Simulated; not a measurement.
# Cu2Te: how the settings move a single-point run

Question: which choices in the input matter for Cu2Te? The cell is built on a prototype (antifluorite) and needn't be the phase found in nature.

Method: reference: DFT, PBE, plane waves, PAW.

3 further runs of the same task are left out: 3 that didn't finish.

## Step 1: The structure to begin with

It takes space group Fm-3m (No. 225, cubic). Conventional cell: a = 6.119 Å, b = 6.119 Å, c = 6.119 Å, α = 90.00°, β = 90.00°, γ = 90.00°. Te (site symmetry m-3m) is surrounded by 8 Cu at 2.65 Å. Cu (site symmetry -43m) is surrounded by 4 Te at 2.65 Å.

Coordinates:

```cif
data_structure
_symmetry_space_group_name_H-M 'Fm-3m'
_symmetry_Int_Tables_number 225
_cell_length_a 6.1191
_cell_length_b 6.1191
_cell_length_c 6.1191
_cell_angle_alpha 90.000
_cell_angle_beta 90.000
_cell_angle_gamma 90.000
_cell_volume 229.12
loop_
_atom_site_label
_atom_site_type_symbol
_atom_site_symmetry_multiplicity
_atom_site_Wyckoff_symbol
_atom_site_fract_x
_atom_site_fract_y
_atom_site_fract_z
_atom_site_occupancy
Te1 Te 4 a 0.00000 0.00000 0.00000 1
Cu1 Cu 8 c 0.25000 0.75000 0.75000 1
```

## Step 2: Baseline

The input, input.yaml:

```yaml
crystal:
  lattice:
    - [0.0, 3.0595730259, 3.0595730259]
    - [3.0595730259, 0.0, 3.0595730259]
    - [3.0595730259, 3.0595730259, 0.0]
  atoms:
    - { symbol: Te, position: [0.0, 0.0, 0.0] }
    - { symbol: Cu, position: [0.25, 0.25, 0.25] }
    - { symbol: Cu, position: [0.75, 0.75, 0.75] }
kpoints:
  mp_grid: { grid: [6, 6, 6] }
hamiltonian:
  xc: pbe
scf:
  occupations: { method: fermi_dirac, width: 0.02 }
  n_extra_bands: 4
output:
  forces: true
  stress: true
  eigenvalues: true
```

Started as:

```
$ dft run input.yaml --threads 4 --pin off --max-ram 3686MiB --backend cpu --events-out ev --progress --plain --runs-dir out
```

Output, cut to the lines that bear on the results:

```text
Warning: RAYON_NUM_THREADS=4 ignored (pool sized by the plan → 4); use --threads N
scf.n_extra_bands = 4 over 27 filled bands (N_el = 54.0): the run solves 31 bands
[...]
Pseudopotentials: kind: paw
Pseudopotential: Te, paw, valence charge 16, recommended cutoff 420 eV (normal), Te.paw
Pseudopotential: Cu, paw, valence charge 19, recommended cutoff 420 eV (normal), Cu.paw
Functional definition: PBE
[...]
Crystal: 3 atoms, lattice volume = 57.281 Å³
Basis set: ecut = 420 eV, 1139 PW (Γ), exchange–correlation on 60×60×60 points (8 copies of the dense FFT grid, shifted against one another)
Bands: 31, of which v1, the nominal top of the filled ones, is band 27 counted from 1 (26 counted from 0)
Symmetry: 48 space group operations
Space group: Fm-3m (ITA 225), of the structure as read, at distance tolerance 3.9e-5 Å
k-points: 16 of 216
[...]
SCF iter   1: F=—  HF=-20229.907904 eV  |F-HF|=—  |Δ(HF+E_count)|=         —  Δρ=1.93e-3  dr2=1.36e-3  ethr=1.77e-3  ⟨swp⟩=5.4  Hψ=1882  notcnv=0
[...]
SCF iter   6: F=-20229.907674 eV  HF=-20229.907674 eV  |F-HF|=2.45e-8  |Δ(HF+E_count)|=   5.98e-7  Δρ=9.10e-6  dr2=3.28e-8  ethr=1.85e-10  ⟨swp⟩=6.0  Hψ=2094  notcnv=0
[...]
SCF converged after 6 iterations
Free energy (F): -20229.907674 eV
[...]
E sigma→0 (E₀):  -20229.907361 eV
Entropy (-TS):   -0.000627 eV (-0.209 meV/atom)
Fermi energy:    12.926359 eV
[...]
--- Forces (eV/Å), atoms counted from 1 ---
  atom   1  Te    -0.00000000     0.00000000     0.00000000
  atom   2  Cu     0.00000000    -0.00000000    -0.00000000
  atom   3  Cu     0.00000000    -0.00000000    -0.00000000
[...]
--- Stress (GPa, compression-positive) ---
        2.087045      -0.000000      -0.000000
       -0.000000       2.087045       0.000000
       -0.000000       0.000000       2.087045
  P = ⅓ Tr σ = 2.0870 GPa (20.870 kbar)
--- Band table (eV; the first three rows and the last of 16) ---
[...]
```

It took 1.4 s on 4 threads of an x86-64 CPU, shared host; peak memory 0.38 GiB.

## Step 3: A further run, with the input changed

input.yaml: that of step 2 with these lines changed.

```diff
@@ -14,3 +14,3 @@
 scf:
-  occupations: { method: fermi_dirac, width: 0.02 }
+  occupations: { method: fixed }
   n_extra_bands: 4
```

Started as:

```
$ dft run input.yaml --threads 4 --pin off --max-ram 3686MiB --backend cpu --events-out ev --progress --plain --runs-dir out
```

Output, cut to the lines that bear on the results:

```text
Warning: RAYON_NUM_THREADS=4 ignored (pool sized by the plan → 4); use --threads N
scf.n_extra_bands = 4 over 27 filled bands (N_el = 54.0): the run solves 31 bands
[...]
[... 4 set-up lines as earlier in the session ...]
[...]
Crystal: 3 atoms, lattice volume = 57.281 Å³
Basis set: ecut = 420 eV, 1139 PW (Γ), exchange–correlation on 60×60×60 points (8 copies of the dense FFT grid, shifted against one another)
Bands: 31, of which v1, the nominal top of the filled ones, is band 27 counted from 1 (26 counted from 0)
[... 2 set-up lines as earlier in the session ...]
k-points: 16 of 216
[...]
SCF iter   1: F=—  HF=-20229.905642 eV  |F-HF|=—  |Δ(HF+E_count)|=         —  Δρ=2.40e-3  dr2=1.83e-3  ethr=1.77e-3  ⟨swp⟩=5.1  Hψ=1719  notcnv=0  defer=26
[...]
SCF iter   6: F=-20229.905960 eV  HF=-20229.905960 eV  |F-HF|=2.83e-8  |Δ(HF+E_count)|=   7.67e-7  Δρ=5.20e-6  dr2=8.19e-9  ethr=1.85e-10  ⟨swp⟩=7.5  Hψ=2337  notcnv=0
WARN: a fill by count may have filled part of one level: at k-index 0 the highest filled band, 12.995980 eV, and the lowest empty band, 12.995980 eV, stand 1.776e-14 eV apart, within the solve's uncertainty, 3.162e-4 eV. If they are one level, whatever splits it, however little, can move [...]
SCF converged after 6 iterations
Free energy (F): -20229.905960 eV
[...]
E sigma→0 (E₀):  -20229.905960 eV
Fermi energy:    12.995980 eV
[...]
--- Forces (eV/Å), atoms counted from 1 ---
  atom   1  Te    -0.00000000     0.00000000    -0.00000000
  atom   2  Cu    -0.00000000    -0.00000000    -0.00000000
  atom   3  Cu    -0.00000000     0.00000000     0.00000000
[...]
--- Stress (GPa, compression-positive) ---
        2.043610      -0.000000       0.000000
       -0.000000       2.043610       0.000000
        0.000000       0.000000       2.043610
  P = ⅓ Tr σ = 2.0436 GPa (20.436 kbar)
--- Band table (eV; the first three rows and the last of 16) ---
[...]
```

Wall time 1.7 s (4 threads of an x86-64 CPU, shared host); peak memory 0.38 GiB.

## Step 4: A look at that input

This run ends as converged, with warnings (band overlap at count, metallic iterate, unresolved pair at count). Its log warns: «a fill by count may have filled part of one level: at k-index 0 the highest filled band, 12.995980 eV, and the lowest empty band, 12.995980 eV, stand 1.776e-14 eV apart ...»

Look at the input: scf.occupations.method is fixed; scf.occupations.width is missing. What could go wrong: fixed occupations where they can't hold. It still converged here, which does not make the setting sound.

To undo it: set scf.occupations.method to fermi_dirac and scf.occupations.width to 0.02.

Changing the smearing leaves the energy as it was (+0.5 meV/atom).

## Step 5: Changing settings: mp_grid.grid [2, 2, 2]

input.yaml: that of step 2 with these lines changed.

```diff
@@ -10,3 +10,3 @@
 kpoints:
-  mp_grid: { grid: [6, 6, 6] }
+  mp_grid: { grid: [2, 2, 2] }
 hamiltonian:
```

Started as:

```
$ dft run input.yaml --threads 4 --pin off --max-ram 3686MiB --backend cpu --events-out ev --progress --plain --runs-dir out
```

Output, cut to the lines that bear on the results:

```text
Warning: RAYON_NUM_THREADS=4 ignored (pool sized by the plan → 4); use --threads N
scf.n_extra_bands = 4 over 27 filled bands (N_el = 54.0): the run solves 31 bands
[...]
[... 4 set-up lines as earlier in the session ...]
[...]
Crystal: 3 atoms, lattice volume = 57.281 Å³
Basis set: ecut = 420 eV, 1139 PW (Γ), exchange–correlation on 60×60×60 points (8 copies of the dense FFT grid, shifted against one another)
Bands: 31, of which v1, the nominal top of the filled ones, is band 27 counted from 1 (26 counted from 0)
[... 2 set-up lines as earlier in the session ...]
k-points: 3 of 8
[...]
SCF iter   1: F=—  HF=-20228.051512 eV  |F-HF|=—  |Δ(HF+E_count)|=         —  Δρ=3.06e-2  dr2=4.19e-1  ethr=1.77e-3  ⟨swp⟩=5.3  Hψ=355  notcnv=0
[...]
SCF iter   8: F=-20227.977361 eV  HF=-20227.977361 eV  |F-HF|=1.15e-8  |Δ(HF+E_count)|=   1.09e-6  Δρ=6.99e-6  dr2=2.47e-8  ethr=1.85e-10  ⟨swp⟩=3.3  Hψ=400  notcnv=0
[...]
SCF converged after 8 iterations
Free energy (F): -20227.977361 eV
[...]
E sigma→0 (E₀):  -20227.966524 eV
Entropy (-TS):   -0.021675 eV (-7.225 meV/atom)
Fermi energy:    12.851381 eV
[...]
--- Forces (eV/Å), atoms counted from 1 ---
  atom   1  Te     0.00000000     0.00000000     0.00000000
  atom   2  Cu    -0.00000000    -0.00000000     0.00000000
  atom   3  Cu     0.00000000     0.00000000     0.00000000
[...]
--- Stress (GPa, compression-positive) ---
        9.951115      -0.000000      -0.000000
        0.000000       9.951115      -0.000000
        0.000000      -0.000000       9.951115
  P = ⅓ Tr σ = 9.9511 GPa (99.511 kbar)
--- Band table (eV) ---
[...]
```

Wall time 1.1 s (4 threads of an x86-64 CPU, shared host); peak memory 0.35 GiB.

Changing the k-point mesh moves the energy by +643.4 meV/atom, and the pressure goes from 2.1 to 10.0 GPa. The energy is not variational in the mesh, so the sign tells nothing.

## Step 6: Changing settings: occupations.width 0.2

input.yaml: that of step 2 with these lines changed.

```diff
@@ -14,3 +14,3 @@
 scf:
-  occupations: { method: fermi_dirac, width: 0.02 }
+  occupations: { method: fermi_dirac, width: 0.2 }
   n_extra_bands: 4
```

Started as:

```
$ dft run input.yaml --threads 4 --pin off --max-ram 3686MiB --backend cpu --events-out ev --progress --plain --runs-dir out
```

Output, cut to the lines that bear on the results:

```text
Warning: RAYON_NUM_THREADS=4 ignored (pool sized by the plan → 4); use --threads N
scf.n_extra_bands = 4 over 27 filled bands (N_el = 54.0): the run solves 31 bands
[...]
[... 4 set-up lines as earlier in the session ...]
[...]
Crystal: 3 atoms, lattice volume = 57.281 Å³
Basis set: ecut = 420 eV, 1139 PW (Γ), exchange–correlation on 60×60×60 points (8 copies of the dense FFT grid, shifted against one another)
Bands: 31, of which v1, the nominal top of the filled ones, is band 27 counted from 1 (26 counted from 0)
[... 2 set-up lines as earlier in the session ...]
k-points: 16 of 216
[...]
SCF iter   1: F=—  HF=-20229.937917 eV  |F-HF|=—  |Δ(HF+E_count)|=         —  Δρ=9.95e-4  dr2=7.74e-4  ethr=1.77e-3  ⟨swp⟩=5.1  Hψ=1838  notcnv=0
[...]
SCF iter   9: F=-20229.938325 eV  HF=-20229.938325 eV  |F-HF|=3.38e-9  |Δ(HF+E_count)|=   1.88e-8  Δρ=3.13e-6  dr2=3.42e-9  ethr=1.85e-10  ⟨swp⟩=4.1  Hψ=1631  notcnv=0
[...]
SCF converged after 9 iterations
Free energy (F): -20229.938325 eV
[...]
E sigma→0 (E₀):  -20229.902546 eV
Entropy (-TS):   -0.071558 eV (-23.853 meV/atom)
Fermi energy:    12.880833 eV
[...]
--- Forces (eV/Å), atoms counted from 1 ---
  atom   1  Te    -0.00000000    -0.00000000    -0.00000000
  atom   2  Cu    -0.00000000     0.00000000    -0.00000000
  atom   3  Cu     0.00000000     0.00000000     0.00000000
[...]
--- Stress (GPa, compression-positive) ---
        2.216963       0.000000      -0.000000
        0.000000       2.216963       0.000000
       -0.000000       0.000000       2.216963
  P = ⅓ Tr σ = 2.2170 GPa (22.170 kbar)
--- Band table (eV; the first three rows and the last of 16) ---
[...]
```

It took 1.8 s on 4 threads of an x86-64 CPU, shared host; peak memory 0.38 GiB.

Changing the smearing moves the energy by +1.6 meV/atom (σ→0 values). Cost: 9 SCF cycles against 6.

## Step 7: Changed: accuracy high

input.yaml: that of step 2 with these lines changed.

```diff
@@ -20 +20,2 @@
   eigenvalues: true
+accuracy: high
```

Started as:

```
$ dft run input.yaml --threads 4 --pin off --max-ram 3686MiB --backend cpu --events-out ev --progress --plain --runs-dir out
```

Output, cut to the lines that bear on the results:

```text
Warning: RAYON_NUM_THREADS=4 ignored (pool sized by the plan → 4); use --threads N
scf.n_extra_bands = 4 over 27 filled bands (N_el = 54.0): the run solves 31 bands
[...]
[... 4 set-up lines as earlier in the session ...]
[...]
Crystal: 3 atoms, lattice volume = 57.281 Å³
Basis set: ecut = 420 eV, 1139 PW (Γ), exchange–correlation on 72×72×72 points (8 copies of the dense FFT grid, shifted against one another)
Bands: 31, of which v1, the nominal top of the filled ones, is band 27 counted from 1 (26 counted from 0)
[... 2 set-up lines as earlier in the session ...]
k-points: 16 of 216
[...]
SCF iter   1: F=—  HF=-20229.907902 eV  |F-HF|=—  |Δ(HF+E_count)|=         —  Δρ=1.93e-3  dr2=1.36e-3  ethr=1.77e-3  ⟨swp⟩=5.4  Hψ=1882  notcnv=0
[...]
SCF iter   7: F=-20229.907674 eV  HF=-20229.907674 eV  |F-HF|=5.82e-11  |Δ(HF+E_count)|=   4.51e-8  Δρ=4.10e-7  dr2=3.98e-11  ethr=1.00e-12  ⟨swp⟩=4.0  Hψ=2445  notcnv=0
[...]
SCF converged after 7 iterations
Free energy (F): -20229.907674 eV
[...]
E sigma→0 (E₀):  -20229.907361 eV
Entropy (-TS):   -0.000627 eV (-0.209 meV/atom)
Fermi energy:    12.926357 eV
[...]
--- Forces (eV/Å), atoms counted from 1 ---
  atom   1  Te    -0.00000000     0.00000000    -0.00000000
  atom   2  Cu     0.00000000    -0.00000000     0.00000000
  atom   3  Cu     0.00000000    -0.00000000    -0.00000000
[...]
--- Stress (GPa, compression-positive) ---
        2.086977       0.000000       0.000000
       -0.000000       2.086977      -0.000000
        0.000000      -0.000000       2.086977
  P = ⅓ Tr σ = 2.0870 GPa (20.870 kbar)
--- Band table (eV; the first three rows and the last of 16) ---
[...]
```

It took 2.1 s on 4 threads of an x86-64 CPU, shared host; peak memory 0.4 GiB.

The changed input (accuracy level) leaves the energy the same to the digits printed. Cost: 7 SCF cycles against 6, 2.1 s against 1.4 s.

## Step 8: Changed: n_extra_bands 24

input.yaml: that of step 2 with these lines changed.

```diff
@@ -15,3 +15,3 @@
   occupations: { method: fermi_dirac, width: 0.02 }
-  n_extra_bands: 4
+  n_extra_bands: 24
 output:
```

Started as:

```
$ dft run input.yaml --threads 4 --pin off --max-ram 3686MiB --backend cpu --events-out ev --progress --plain --runs-dir out
```

Output, cut to the lines that bear on the results:

```text
Warning: RAYON_NUM_THREADS=4 ignored (pool sized by the plan → 4); use --threads N
scf.n_extra_bands = 24 over 27 filled bands (N_el = 54.0): the run solves 51 bands
[...]
[... 4 set-up lines as earlier in the session ...]
[...]
Crystal: 3 atoms, lattice volume = 57.281 Å³
Basis set: ecut = 420 eV, 1139 PW (Γ), exchange–correlation on 60×60×60 points (8 copies of the dense FFT grid, shifted against one another)
Bands: 51, of which v1, the nominal top of the filled ones, is band 27 counted from 1 (26 counted from 0)
[... 2 set-up lines as earlier in the session ...]
k-points: 16 of 216
[...]
SCF iter   1: F=—  HF=-20229.907217 eV  |F-HF|=—  |Δ(HF+E_count)|=         —  Δρ=1.94e-3  dr2=1.33e-3  ethr=1.77e-3  ⟨swp⟩=5.8  Hψ=3607  notcnv=0  defer=178
[...]
SCF iter   6: F=-20229.907674 eV  HF=-20229.907674 eV  |F-HF|=1.34e-8  |Δ(HF+E_count)|=   4.22e-7  Δρ=9.41e-6  dr2=3.44e-8  ethr=1.85e-10  ⟨swp⟩=10.6  Hψ=5026  notcnv=0
[...]
SCF converged after 6 iterations
Free energy (F): -20229.907674 eV
[...]
E sigma→0 (E₀):  -20229.907361 eV
Entropy (-TS):   -0.000627 eV (-0.209 meV/atom)
Fermi energy:    12.926319 eV
[...]
--- Forces (eV/Å), atoms counted from 1 ---
  atom   1  Te    -0.00000000     0.00000000     0.00000000
  atom   2  Cu     0.00000000    -0.00000000     0.00000000
  atom   3  Cu     0.00000000    -0.00000000     0.00000000
[...]
--- Stress (GPa, compression-positive) ---
        2.087036      -0.000000      -0.000000
       -0.000000       2.087036       0.000000
       -0.000000       0.000000       2.087036
  P = ⅓ Tr σ = 2.0870 GPa (20.870 kbar)
--- Band table (eV; the first three rows and the last of 16) ---
[...]
```

Wall time 2 s (4 threads of an x86-64 CPU, shared host); peak memory 0.4 GiB.

Energy and cycle count are those of the reference, so the change (band count) left the result and the number of cycles as they were. Cost: 2 s against 1.4 s.

## Step 9: Comparison

```tsv
run	ending	energy change	pressure (GPa)	gap (eV)	force (eV/Å)	cycles	time
reference	converged	0	2.1	0.00	0.00	6	1.4 s
1: occupations.method fixed, width left out	converged	+0.5 meV/atom (σ→0)	2.0	0.00	0.00	6	1.7 s
2: mp_grid.grid [2, 2, 2]	converged	+643.4 meV/atom	10.0	0.00	0.00	8	1.1 s
3: occupations.width 0.2	converged	+1.6 meV/atom (σ→0)	2.2	0.00	0.00	9	1.8 s
4: accuracy high	converged	0.0 meV/atom	2.1	0.00	0.00	7	2.1 s
5: n_extra_bands 24	converged	0.0 meV/atom	2.1	0.00	0.00	6	2 s
```

Residual by cycle in the longest SCF loop of each run; runs are numbered as in the table. The quantity is the density residual dr2, in eV.

```tsv
cycle	reference	run 1	run 2	run 3	run 4	run 5
1	0.00136	0.00183	0.419	7.7e-4	0.00136	0.00133
2	0.00253	0.00341	1.62	6.1e-4	0.00253	0.00282
3	1.8e-4	2.1e-4	0.0488	3.4e-4	1.8e-4	1.5e-4
4	1.3e-5	1.2e-5	0.00234	5.0e-5	1.3e-5	1.1e-5
5	5.0e-7	5.8e-7	1.2e-4	3.3e-5	5.0e-7	8.1e-7
6	3.3e-8	8.2e-9	4.6e-5	4.6e-6	3.3e-8	3.4e-8
7	-	-	1.3e-6	3.5e-7	4.0e-11	-
8	-	-	2.5e-8	1.1e-7	-	-
9	-	-	-	3.4e-9	-	-
```

Run 1 forced a fixed filling on bands that overlap, as the log warns, so it is not on the ground state.
